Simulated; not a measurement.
# The puckered SnTe monolayer under a gate

How does the puckered SnTe monolayer take up charge from its gate?

Main program and level: unnamed code; plane-wave DFT, PBE-D3(BJ), built-in PAW.

## 1. The structure

The cell holds 4 atoms: 2 Sn and 2 Te. Its edges and angles: a = 4.570 Å, b = 4.550 Å, c = 36.981 Å, α = 90.0°, β = 90.0°, γ = 90.0°. Vacuum lies along c.

## 2. Relaxation

The starting cell is a guess, so the in-plane lattice and the atoms are relaxed first, with the slab cut off from its images along the normal.

Contents of input.yaml:

```yaml
crystal:
  lattice:
    - [4.57, 0.0, 0.0]
    - [0.0, 4.55, 0.0]
    - [0.0, 0.0, 36.9807999994]
  atoms:
    - { symbol: Sn, position: [0.06, 0.0, 0.4596980055] }
    - { symbol: Te, position: [0.44, 0.5, 0.4624021114] }
    - { symbol: Te, position: [0.94, 0.0, 0.5375978886] }
    - { symbol: Sn, position: [0.56, 0.5, 0.5403019945] }
  periodic: [true, true, false]
kpoints:
  mp_grid: { grid: [8, 8, 1] }
hamiltonian:
  xc: pbe
  dispersion: d3bj
scf:
  occupations: { method: fermi_dirac, width: 0.05 }
  convergence: { dr2_threshold: 1.0e-09 }
relax:
  f_tol: 0.004
  max_steps: 90
  cell: {}
output:
  write_potential: true
  write_density: true
  volumetric_format: npy
```

Command:

```
> dft run input.yaml --threads 4 --pin off --max-ram 16384MiB --backend cpu --events-out ev --progress --plain --runs-dir out
```

Numbers of over 12 decimals in the logs are rounded to 6 here.

The log of the run:

```text
Warning: relax.cell: scf.convergence.dr2_threshold = 1e-9 eV is looser than the 2.37387077758e-10 eV advised for a relaxation that steers and ends on the stress (1e-10 eV for each atom of the cell: 4, times the square of relax.cell.stress_2d_tol = 0.05 N/m over 13.0 Å (the atoms' height at the walk's start and 5 Å past either face), 3.852e-2 GPa, over a crystal's default 0.05). What an SCF threshold leaves in a stress goes as its square root, and in the free energy as the threshold itself, and one threshold admits the most on a small cell: [figures from the program's tests cut] Set scf.convergence.dr2_threshold to 2.37387077758e-10 eV or tighter. [rest of the remark cut]
Engine: dft, aarch64-unknown-linux-gnu
Pseudopotentials: kind: paw
Pseudopotential: Sn, paw, valence charge 14, recommended cutoff 420 eV (normal), Sn.paw
Pseudopotential: Te, paw, valence charge 16, recommended cutoff 420 eV (normal), Te.paw
Functional definition: PBE
  parameter kappa = 0.804
  parameter beta = 0.066725
  exchange = pbe_x(kappa = kappa, mu = beta*pi^2/3)
  correlation = pbe_c(beta = beta)
Crystal: 4 atoms, lattice volume = 768.960 Å³
Basis set: ecut = 420 eV, 15035 PW (Γ), exchange–correlation on 64×64×500 points (8 copies of the dense FFT grid, shifted against one another)
Bands: 36, of which v1, the nominal top of the filled ones, is band 30 counted from 1 (29 counted from 0)
Symmetry: 4 space group operations
Space group: Pmn21 (ITA 31), of the structure as read, at distance tolerance 9.2e-5 Å
k-points: 25 of 64 (time reversal used)
Non-local potential: Sn, projectors of the file, l = 0: 2, l = 1: 2, l = 2: 2, l = 3: 2
Non-local potential: Te, projectors of the file, l = 0: 2, l = 1: 2, l = 2: 2, l = 3: 2
PAW form: soft (Blöchl's): semilocal exchange-correlation on the pseudo side does not see the compensation charge
PAW one-centre angular grid: Sn, 590 points (default); XC on 64 Gauss nodes
PAW one-centre angular grid: Te, 590 points (default); XC on 64 Gauss nodes
Initial density: superposition of atomic densities (neutral atoms: chi_scale 0, normalization atom), corrected by the library's trained network
Initial wavefunctions: pseudopotential atomic-orbital guess
Functional: x = pbe(κ = 0.804, μ = 0.219515), c = pbe(β = 0.066725)
SCF iter   1: F=—  HF=-26009.974363 eV  |F-HF|=—  |Δ(HF+E_count)|=         —  Δρ=7.43e-4  dr2=7.40e-3  ethr=1.77e-3  ⟨swp⟩=15.1  Hψ=5853  notcnv=0
preconditioner: auto → Resta (q_TF=auto, 1.783 Å⁻¹)  ε∞=1.6  [insulator: Δε(μ)=1.132 eV  Ē_g=7.770 eV  σ=0.050 eV  W_gap=1.00  n_scr=72 (ndim 8)  ℏωp=6.0 eV  f_vac=0.796  D(μ)=0.00/eV (n_scr^D=0)  ε∞_Penn≈1.6  vacuum switching on, ρ_ref=4.4e-3 e/Å³]
SCF iter   2: F=—  HF=-26009.973812 eV  |F-HF|=—  |Δ(HF+E_count)|=   5.51e-4  Δρ=3.71e-4  dr2=1.55e-3  ethr=1.23e-5  ⟨swp⟩=3.4  Hψ=2308  notcnv=0  defer=23
SCF iter   3: F=—  HF=-26009.973906 eV  |F-HF|=—  |Δ(HF+E_count)|=   9.41e-5  Δρ=1.55e-4  dr2=2.51e-4  ethr=2.59e-6  ⟨swp⟩=3.8  Hψ=2026  notcnv=0  defer=23
SCF iter   4: F=—  HF=-26009.974104 eV  |F-HF|=—  |Δ(HF+E_count)|=   1.98e-4  Δρ=5.70e-5  dr2=5.46e-5  ethr=4.18e-7  ⟨swp⟩=3.6  Hψ=2156  notcnv=0  defer=23
SCF iter   5: F=—  HF=-26009.974100 eV  |F-HF|=—  |Δ(HF+E_count)|=   4.28e-6  Δρ=2.37e-5  dr2=8.24e-6  ethr=9.09e-8  ⟨swp⟩=3.4  Hψ=1835  notcnv=0  defer=23
SCF iter   6: F=—  HF=-26009.974100 eV  |F-HF|=—  |Δ(HF+E_count)|=   2.23e-8  Δρ=4.73e-6  dr2=1.78e-7  ethr=1.37e-8  ⟨swp⟩=3.8  Hψ=1944  notcnv=0  defer=23
SCF iter   7: F=—  HF=-26009.974107 eV  |F-HF|=—  |Δ(HF+E_count)|=   6.81e-6  Δρ=1.40e-6  dr2=2.01e-8  ethr=2.97e-10  ⟨swp⟩=3.0  Hψ=1888  notcnv=0  defer=23
SCF iter   8: F=—  HF=-26009.974107 eV  |F-HF|=—  |Δ(HF+E_count)|=   2.29e-8  Δρ=4.43e-7  dr2=1.94e-9  ethr=3.35e-11  ⟨swp⟩=3.2  Hψ=1821  notcnv=0  defer=23
SCF iter   9: F=-26009.974107 eV  HF=-26009.974107 eV  |F-HF|=7.28e-11  |Δ(HF+E_count)|=   1.48e-9  Δρ=1.11e-7  dr2=1.18e-10  ethr=1.67e-12  ⟨swp⟩=12.0  Hψ=6440  notcnv=0
SCF 1 converged in 9 iterations: F = -26009.974107 eV  dr2 = 1.18e-10
  greatest PAW one-centre occupation: 0.998 electrons in one spin orbital (limit 2), on the Te atom at site 1 (counted from 0), in its partial waves of l = 2
relax step   1: F+E_penalty+E_count = -26009.97410690 eV  Δ(F+E_penalty+E_count) = +0.000e0 eV  max|allowed force component| = 9.643e-1 eV/Å  Δτ_max = 0.0000 Å  P = +2.809 N/m  Ω = 768.960 Å³  fix = [c, alpha, beta]  reactions: c +0.000 N/m  (9 SCF iters, accepted)
Crystal: 4 atoms, lattice volume = 780.748 Å³
Basis set: ecut = 420 eV, 15271 PW (Γ), exchange–correlation on 64×64×500 points (8 copies of the dense FFT grid, shifted against one another)
Initial density: handed on by an earlier stage of this run
Initial wavefunctions: those handed on with the density
iter 1 solved again at ethr=2.36e-4 eV; its pass at ethr=3.10e-3 eV (dr2=1.42e-1 eV) is discarded
SCF iter   1: F=—  HF=-26010.258305 eV  |F-HF|=—  |Δ(HF+E_count)|=         —  Δρ=3.30e-3  dr2=1.44e-1  ethr=2.36e-4  ⟨swp⟩=3.1  Hψ=5975  notcnv=0
preconditioner: auto → Resta (q_TF=auto, 1.779 Å⁻¹)  ε∞=1.6  [insulator: Δε(μ)=1.088 eV  Ē_g=7.427 eV  σ=0.050 eV  W_gap=1.00  n_scr=72 (ndim 8)  ℏωp=5.9 eV  f_vac=0.794  D(μ)=0.00/eV (n_scr^D=0)  ε∞_Penn≈1.6  vacuum switching on, ρ_ref=4.0e-3 e/Å³]
SCF iter   2: F=—  HF=-26010.227632 eV  |F-HF|=—  |Δ(HF+E_count)|=   3.07e-2  Δρ=1.51e-3  dr2=1.62e-2  ethr=2.36e-4  ⟨swp⟩=4.6  Hψ=1793  notcnv=0
SCF iter   3: F=—  HF=-26010.227047 eV  |F-HF|=—  |Δ(HF+E_count)|=   5.85e-4  Δρ=6.49e-4  dr2=3.46e-3  ethr=2.70e-5  ⟨swp⟩=3.1  Hψ=1830  notcnv=0
SCF iter   4: F=—  HF=-26010.227511 eV  |F-HF|=—  |Δ(HF+E_count)|=   4.64e-4  Δρ=1.41e-4  dr2=3.19e-4  ethr=5.77e-6  ⟨swp⟩=3.4  Hψ=1533  notcnv=0
SCF iter   5: F=—  HF=-26010.227506 eV  |F-HF|=—  |Δ(HF+E_count)|=   5.33e-6  Δρ=5.17e-5  dr2=4.18e-5  ethr=5.32e-7  ⟨swp⟩=3.4  Hψ=1811  notcnv=0
SCF iter   6: F=—  HF=-26010.227484 eV  |F-HF|=—  |Δ(HF+E_count)|=   2.23e-5  Δρ=1.45e-5  dr2=1.42e-6  ethr=6.97e-8  ⟨swp⟩=3.1  Hψ=1583  notcnv=0
SCF iter   7: F=—  HF=-26010.227492 eV  |F-HF|=—  |Δ(HF+E_count)|=   7.99e-6  Δρ=4.08e-6  dr2=1.31e-7  ethr=2.36e-9  ⟨swp⟩=3.3  Hψ=1885  notcnv=0
SCF iter   8: F=—  HF=-26010.227492 eV  |F-HF|=—  |Δ(HF+E_count)|=   1.51e-7  Δρ=7.73e-7  dr2=4.49e-9  ethr=2.19e-10  ⟨swp⟩=3.0  Hψ=1725  notcnv=0
SCF iter   9: F=-26010.227492 eV  HF=-26010.227492 eV  |F-HF|=7.71e-10  |Δ(HF+E_count)|=   1.10e-8  Δρ=2.32e-7  dr2=3.95e-10  ethr=1.67e-12  ⟨swp⟩=12.7  Hψ=6588  notcnv=0
SCF 2 converged in 9 iterations: F = -26010.227492 eV  dr2 = 3.95e-10
[...]
SCF iter   3: F=—  HF=-26010.280355 eV  |F-HF|=—  |Δ(HF+E_count)|=   3.29e-4  Δρ=3.98e-4  dr2=9.58e-4  ethr=6.93e-6  ⟨swp⟩=3.1  Hψ=1837  notcnv=0
SCF iter   4: F=—  HF=-26010.280508 eV  |F-HF|=—  |Δ(HF+E_count)|=   1.53e-4  Δρ=7.11e-5  dr2=1.30e-4  ethr=1.60e-6  ⟨swp⟩=3.6  Hψ=1786  notcnv=0
SCF iter   5: F=—  HF=-26010.280483 eV  |F-HF|=—  |Δ(HF+E_count)|=   2.49e-5  Δρ=2.00e-5  dr2=3.74e-6  ethr=2.17e-7  ⟨swp⟩=3.7  Hψ=1919  notcnv=0
SCF iter   6: F=—  HF=-26010.280511 eV  |F-HF|=—  |Δ(HF+E_count)|=   2.71e-5  Δρ=6.47e-6  dr2=2.34e-7  ethr=6.23e-9  ⟨swp⟩=2.8  Hψ=1669  notcnv=0
SCF iter   7: F=—  HF=-26010.280511 eV  |F-HF|=—  |Δ(HF+E_count)|=   3.05e-7  Δρ=1.29e-6  dr2=1.12e-8  ethr=3.91e-10  ⟨swp⟩=2.9  Hψ=1787  notcnv=0
SCF iter   8: F=-26010.280511 eV  HF=-26010.280511 eV  |F-HF|=9.46e-10  |Δ(HF+E_count)|=   1.16e-8  Δρ=2.40e-7  dr2=3.28e-10  ethr=1.67e-12  ⟨swp⟩=13.1  Hψ=6973  notcnv=0
SCF 3 converged in 8 iterations: F = -26010.280511 eV  dr2 = 3.28e-10
relax step   3: F+E_penalty+E_count = -26010.28051085 eV  Δ(F+E_penalty+E_count) = -5.302e-2 eV  max|allowed force component| = 4.780e-2 eV/Å  Δτ_max = 0.1697 Å  P = +0.076 N/m  Ω = 784.048 Å³  energy of the carried Pulay correction = -4.565e-4 eV  fix = [c, alpha, beta]  reactions: c +0.000 N/m  (8 SCF iters, accepted)
[...]
relax step   4: F+E_penalty+E_count = -26010.28171392 eV  Δ(F+E_penalty+E_count) = -1.203e-3 eV  max|allowed force component| = 2.280e-2 eV/Å  Δτ_max = 0.0105 Å  P = -0.004 N/m  Ω = 785.002 Å³  energy of the carried Pulay correction = -4.850e-4 eV  fix = [c, alpha, beta]  reactions: c +0.000 N/m  (7 SCF iters, accepted)
[...]
relax step   5: F+E_penalty+E_count = -26010.28232769 eV  Δ(F+E_penalty+E_count) = -6.138e-4 eV  max|allowed force component| = 1.345e-2 eV/Å  Δτ_max = 0.0209 Å  P = +0.018 N/m  Ω = 785.922 Å³  energy of the carried Pulay correction = -5.125e-4 eV  fix = [c, alpha, beta]  reactions: c +0.000 N/m  (8 SCF iters, accepted)
[...]
relax step   6: F+E_penalty+E_count = -26010.28248275 eV  Δ(F+E_penalty+E_count) = -1.551e-4 eV  max|allowed force component| = 1.419e-3 eV/Å  Δτ_max = 0.0063 Å  P = -0.004 N/m  Ω = 786.062 Å³  energy of the carried Pulay correction = -5.167e-4 eV  fix = [c, alpha, beta]  reactions: c -0.000 N/m  (7 SCF iters, accepted)
Initial wavefunctions: pseudopotential atomic-orbital guess (no wavefunctions were taken with the density)
iter 1 solved again at ethr=1.64e-6 eV; its pass at ethr=3.10e-3 eV (dr2=9.85e-4 eV) is discarded
SCF iter   1: F=—  HF=-26010.279858 eV  |F-HF|=—  |Δ(HF+E_count)|=         —  Δρ=6.64e-5  dr2=8.28e-7  ethr=1.64e-6  ⟨swp⟩=5.8  Hψ=8701  notcnv=0  defer=1
eigensolver tolerance schedule: the retry pair's looser diagonalisation over-reported the residual by 1187.50 of it (diagonalisation noise at 1.69 of the residual, at the tolerance the schedule requests for it); recorded, not acted on — ethr = c·dr2/N_el stays at c = 1.0e-1
preconditioner: auto → Resta (q_TF=auto, 1.777 Å⁻¹)  ε∞=1.6  [insulator: Δε(μ)=0.961 eV  Ē_g=7.445 eV  σ=0.050 eV  W_gap=1.00  n_scr=72 (ndim 8)  ℏωp=5.9 eV  f_vac=0.797  D(μ)=0.00/eV (n_scr^D=0)  ε∞_Penn≈1.6  vacuum switching on, ρ_ref=4.0e-3 e/Å³]
SCF iter   2: F=—  HF=-26010.281862 eV  |F-HF|=—  |Δ(HF+E_count)|=   2.00e-3  Δρ=3.32e-5  dr2=2.09e-7  ethr=1.38e-9  ⟨swp⟩=4.1  Hψ=2050  notcnv=0
SCF iter   3: F=—  HF=-26010.282913 eV  |F-HF|=—  |Δ(HF+E_count)|=   1.05e-3  Δρ=3.28e-6  dr2=2.20e-8  ethr=3.48e-10  ⟨swp⟩=4.0  Hψ=1506  notcnv=0
SCF iter   4: F=—  HF=-26010.282945 eV  |F-HF|=—  |Δ(HF+E_count)|=   3.20e-5  Δρ=7.01e-7  dr2=1.91e-9  ethr=3.66e-11  ⟨swp⟩=4.2  Hψ=2188  notcnv=0
iter 5 met the thresholds in force, and the SCF goes on: an eigenvalue changes by 2.56 meV, over its tolerance of 1.11 meV (output.eigenvalues, Limitations)
SCF iter   5: F=-26010.282949 eV  HF=-26010.282948 eV  |F-HF|=3.87e-7  |Δ(HF+E_count)|=   2.94e-6  Δρ=1.83e-7  dr2=4.34e-10  ethr=1.67e-12  ⟨swp⟩=19.0  Hψ=7208  notcnv=0
SCF iter   6: F=-26010.282949 eV  HF=-26010.282949 eV  |F-HF|=3.76e-8  |Δ(HF+E_count)|=   3.49e-7  Δρ=4.42e-8  dr2=2.39e-11  ethr=1.00e-12  ⟨swp⟩=8.2  Hψ=5243  notcnv=0
SCF 7 converged in 6 iterations: F = -26010.282949 eV  dr2 = 2.39e-11
relax step   7: F+E_penalty+E_count = -26010.28294871 eV  Δ(F+E_penalty+E_count) = -4.660e-4 eV  max|allowed force component| = 1.455e-3 eV/Å  Δτ_max = 0.0000 Å  P = -0.007 N/m  Ω = 786.062 Å³  fix = [c, alpha, beta]  reactions: c -0.000 N/m  stress off target by 1.43e-2 N/m on what of the cell is left free  SCF on the basis re-selected at this cell (its energy is not comparable with the rows above)  (6 SCF iters)
basis re-selected at this cell: Δ(F+E_penalty+E_count) = -4.660e-4 eV, ΔP = -0.002 N/m vs the last step (what re-selecting the basis moved, of the pressure what is left beyond the Pulay correction that the steps carried, after the strain that the cell walked since its last selection, with what the two solves' SCF thresholds leave and, on support functions, any second-order correction that the steps lacked; it is no m [...]
SCF converged after 6 iterations
an eigenvalue changed by more than its tolerance at an iteration that met the thresholds in force, so the SCF went on 1 time: the last check found none over its tolerance
Free energy (F): -26010.282949 eV
Harris-Foulkes:  -26010.282949 eV  (|F-HF|=3.76e-8)
Internal energy: -26010.282942 eV  (E = F + TS)
E sigma→0 (E₀):  -26010.282945 eV
Entropy (-TS):   -0.000007 eV (-0.002 meV/atom)
Fermi energy:    -3.800592 eV
--- Per-component energies (eV) ---
  E_band       = -1508.768719
  E_kinetic    = 729.506234
  E_local      = -118947.984944  (includes V_loc(G=0)·N_el)
  E_nonlocal   = -686.077744
  E_hartree    = 59627.940360
  E_xc         = -1013.441296
  E_vxc        = -399.060939  (∫ρ·V_xc dr)
  E_paw        = -17591.428869  (= ΣΔE_a)
  E_vpaw       = -1461.031886  (= ΣTr[D̂ρ^β])
  E_aug_tail   = -0.000371  (compensation charges beyond the density's cutoff)
  E_ewald      = 51872.253355
  E_disp       = -1.049668  (pairwise vdW)
  E_smearing   = -0.000007  (= −TS)
  E_closure    = -0.000000  (closes the sum)
  Σ components = -26010.282949   (vs F -26010.282949, Δ=0.00e0)
--- Forces (eV/Å), atoms counted from 1 ---
  atom   1  Sn     0.00145546     0.00000000     0.00007915
  atom   2  Te    -0.00145547    -0.00000000    -0.00038810
  atom   3  Te    -0.00145547    -0.00000000     0.00038810
  atom   4  Sn     0.00145546     0.00000000    -0.00007915
  max |Σ_I F_I| component: 2.67e-8 eV/Å
--- 2D stress c σ (N/m, compression-positive) ---
       -0.014265      -0.000000      -0.000000
       -0.000000       0.000806      -0.000000
       -0.000000      -0.000000      -0.000000
  P = ½ c Tr σ = -0.0067 N/m
--- Band table (eV; the first three rows and the last of 25) ---
  k-point 0: bands = [... 26 lower, -7.0473, -5.9623, -5.9383, -5.0996, -2.8575, -1.5312, -0.9978, -0.7079, ... 2 higher]
  k-point 1: bands = [... 26 lower, -6.8534, -5.9434, -5.5882, -5.1387, -2.8775, -1.4478, -1.2688, -1.2281, ... 2 higher]
  k-point 2: bands = [... 26 lower, -6.4654, -5.7420, -5.2822, -5.0000, -2.8427, -2.4419, -2.2184, -1.4447, ... 2 higher]
  k-point 24: bands = [... 26 lower, -7.4391, -7.4391, -5.9931, -5.9931, -1.5766, -1.5766, -0.4055, -0.4055, ... 2 higher]
  the weakly bound empty levels are not read free of the cell's end (no_gap_told)
--- Relaxed structure (6 steps of the walk, 6 accepted, 1 SCFs on fresh bases) ---
  F+E_penalty+E_count = -26010.28294871 eV   max|allowed force component| = 1.455e-3 eV/Å   (the final SCF, on the basis selected at the relaxed cell)
  cell:  # Å, volume = 786.0621 Å³
    - [4.672972, 0, 0]
    - [0, 4.548701, 0]
    - [0, 0, 36.9807999994]
  atoms:
    - { symbol: Sn, position: [0.025621, 0, 0.463023] }
    - { symbol: Te, position: [0.474379, 0.5, 0.458110] }
    - { symbol: Te, position: [0.974379, 0, 0.541890] }
    - { symbol: Sn, position: [0.525621, 0.5, 0.536977] }
```

It took 2 min on 4 threads of Arm Neoverse V1, shared host; peak memory 1.3 GiB; 7.8 min of CPU time.

The steps of the relaxation:

| step | energy less that of the first step (eV) | largest force component (eV/Å) | volume (Å³) |
| --- | --- | --- | --- |
| 1 | 0.0000 | 0.9643 | 768.96 |
| 2 | -0.2534 | 0.3999 | 780.75 |
| 3 | -0.3064 | 0.0478 | 784.05 |
| 4 | -0.3076 | 0.0228 | 785.00 |
| 5 | -0.3082 | 0.0135 | 785.92 |
| 6 | -0.3084 | 0.0014 | 786.06 |
| 7* | -0.3088 | 0.0015 | 786.06 |

Relaxation steps marked * repeat the geometry before them on a plane-wave basis chosen anew for their cell, so energy and pressure can jump there.

The run keeps the 4 symmetry operations that it works with, so distortions that break them were not tested.

| cell as run | before | after | change |
| --- | --- | --- | --- |
| a (Å) | 4.570 | 4.673 | +2.3 % |
| b (Å) | 4.550 | 4.549 | -0.0 % |

The atoms that moved most (Å, along periodic axes as changes of fractional coordinates times the final cell, across vacuum about the mean position):

| atom | dx | dy | dz | length |
| --- | --- | --- | --- | --- |
| Te2 | 0.161 | 0.000 | -0.159 | 0.226 |
| Te3 | 0.161 | 0.000 | 0.159 | 0.226 |
| Sn1 | -0.161 | 0.000 | 0.123 | 0.202 |
| Sn4 | -0.161 | 0.000 | -0.123 | 0.202 |

Final coordinates:

```cif
data_structure
_symmetry_space_group_name_H-M 'P 1'
_symmetry_Int_Tables_number 1
_cell_length_a 4.6730
_cell_length_b 4.5487
_cell_length_c 36.9808
_cell_angle_alpha 90.000
_cell_angle_beta 90.000
_cell_angle_gamma 90.000
_cell_volume 786.06
loop_
_atom_site_label
_atom_site_type_symbol
_atom_site_fract_x
_atom_site_fract_y
_atom_site_fract_z
_atom_site_occupancy
Sn1 Sn 0.02562 0.00000 0.46302 1
Te2 Te 0.47438 0.50000 0.45811 1
Te3 Te 0.97438 0.00000 0.54189 1
Sn4 Sn 0.52562 0.50000 0.53698 1
```

The lattice constant a goes from 4.570 to 4.673 Å.

(Part 1 of 4 ends here.)

[Logs are printed without paths, hosts, clocks, repeated set-up lines and the standing remarks that a program may print on its own settings, such as how far it seeks lower states.]

[Hosts, paths, dates, database ids (printed as entryN), source tags and the programs' standing remarks are cut or masked in the printed files.]

[Maps of the electrostatic potential energy from the program leave out the sawtooth potential of an applied field or a dipole correction, so their vacuum need not be flat; planar profiles and work functions include it.]
